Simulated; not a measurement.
# Polymorphs of Al3Si2B

All numbers below come from DFT PBE, scalar-relativistic, plane waves, PAW. All cells share a 420 eV cutoff and Γ-centred k meshes spaced at most about 0.3 Å⁻¹ (about 0.25 or finer for metals, 2π included). No spin polarisation.

Energies over the elements count from the elements' standard structures at the same level, with no fitted energy shifts.

Temperature and zero-point effects are left out. Larger cells and other orderings weren't all tried, so the list isn't exhaustive.

Invented guesses were relaxed alike, and ends that match in structure were merged. ΔE counts from the first row. Coordination counts B or Si atoms around Al (for each partner element, those within 1.25 times its shortest distance or 1.15 times the sum of covalent radii, where it is the nearest in units of that sum or under 1.3; a plus sign parts groups by distance over the sum of covalent radii; the shortest distance is added where it exceeds 1.18 times the sum of covalent radii; a slash parts the counts of unlike sites). The ends were matched against large subsets of the Crystallography Open Database and the Materials Project, so a missing match doesn't prove that a structure is unreported.

| # | reached from | type and space group | atoms | Å³/atom | coordination | ΔE (meV/atom) | gap on mesh (eV) | in databases |
| --- | --- | --- | --- | --- | --- | --- | --- | --- |
| 1 | Er2Fe3Cu type (R-3m) | R-3m (No. 166) | 6 | 15.1 | Al 4+4 | 0 | 0.00 | no match |
| 2 | random cell | Fmmm (No. 69) | 6 | 18.8 | Al 1+2/4+4 | 31 | 0.00 | no match |
| 3 | Ba2H3Br type (P-3m1) | P-3m1 (No. 164) | 6 | 14.5 | Al 6+2/8 | 100 | 0.00 | no match |
| 4 | random cell | P6/mmm (No. 191) | 6 | 15.6 | Al 2/2 from 2.6 Å | 250 | 0.00 | no match |
| 5 | random cell | P6/mmm (No. 191) | 6 | 17.4 | Al 4 | 583 | 0.00 | no match |

The lowest: Space group R-3m (No. 166), trigonal, a = 5.885 Å, c = 9.084 Å. Around Al lie 2 B at 2.28 Å, 2 Si at 2.56 Å, 4 Al at 2.94 Å and 4 Si at 3.14 Å; Si has 1 Si at 2.22 Å and 3 Al at 2.56 Å; around B lie 6 Al at 2.28 Å. Its energy over the elements is +0.41 eV/atom. A positive value: parting into the elements would lower its energy. An observed structure of this formula, if there is one, may be missing.

```cif
data_structure
_symmetry_space_group_name_H-M 'R-3m:H'
_symmetry_Int_Tables_number 166
_cell_length_a 5.8854
_cell_length_b 5.8854
_cell_length_c 9.0845
_cell_angle_alpha 90.000
_cell_angle_beta 90.000
_cell_angle_gamma 120.000
_cell_volume 272.51
loop_
_atom_site_label
_atom_site_type_symbol
_atom_site_symmetry_multiplicity
_atom_site_Wyckoff_symbol
_atom_site_fract_x
_atom_site_fract_y
_atom_site_fract_z
_atom_site_occupancy
Al1 Al 9 e 0.50000 0.50000 0.00000 1
Si1 Si 6 c 0.33333 0.66667 0.78878 1
B1 B 3 b 0.33333 0.66667 0.16667 1
```

The second: Space group Fmmm (No. 69), orthorhombic, a = 4.742 Å, b = 9.227 Å, c = 10.332 Å. Around Al on a site of symmetry mm2 lie 1 B at 2.10 Å, 2 Al at 2.56 Å and 2 Si at 2.87 Å; Al on a site of symmetry mmm has 2 B at 2.37 Å, 2 Si at 2.66 Å, 2 Al at 3.06 Å and 4 Si at 3.07 Å; Si is surrounded by 1 B at 1.95 Å, 2 Si at 2.47 Å and 1 Al at 2.66 Å; B is surrounded by 2 Si at 1.95 Å, 2 Al at 2.10 Å and 2 Al at 2.37 Å. Counting B or Si atoms around Al, the first has Al 4+4 and the second has Al 1+2/4+4. The first holds Si–Si pairs (shortest 2.22 Å); the second holds Si–Si chains (shortest 2.47 Å). Cells relaxed within their symmetry can be saddle points.

```xyz
6
Lattice="0.0000 4.6137 5.1658 2.3711 0.0000 5.1658 2.3711 4.6137 0.0000" Properties=species:S:1:pos:R:3 pbc="T T T"
Al    2.3711    4.6137    2.1009
Al    2.3711    4.6137    8.2306
Al    2.3711    4.6137    5.1658
Si    2.3711    7.2726    5.1658
Si    2.3711    1.9548    5.1658
B     0.0000    0.0000    0.0000
```

Some types were kept out of the candidates beforehand, so the set may lack a known form.
